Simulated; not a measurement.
A crystal relaxed with r2SCAN in a PAW code has space group P-43m (No. 215) and a = 4.623 Å.

```tsv
atom	site	x	y	z
Ga	3d	0.5000	0.0000	0.0000
N	4e	0.7645	0.2355	0.2355
Xx	1b	0.5000	0.5000	0.5000
```

The r2SCAN gap is direct at Γ: 1.37 eV. The HSE06 gap is direct at Γ: 2.14 eV. Meshes: r2SCAN 6×6×6, HSE06 4×4×4. r2SCAN's ε∞ is 6.2 in all directions.

Task: Which element is Xx?
A. In
B. Al
C. B
D. Tl

Result: A. Xx is In: InGa₃N₄ as one 8-atom ordering (P-43m) on the zincblende lattice. Around Ga lie 4 N at 1.97 Å; around N lie 3 Ga at 1.97 Å and 1 In at 2.12 Å; around In lie 4 N at 2.12 Å.

These are computed values for a spin-unpolarised cell that may be hypothetical; none is a measurement.

Spin-orbit coupling is left out, which matters wherever the heavy atoms make up the band edges.

The meshes of the hybrids are coarse, so their gaps aren't converged to the digits shown.

Cost: 7 timed runs behind this (inputs of 8 atoms) needed 2.6 to 36 s of wall time each (median 11 s), on 4 threads of Intel Xeon 6975P-C (Granite Rapids). The hosts were shared, and the program was a development build.
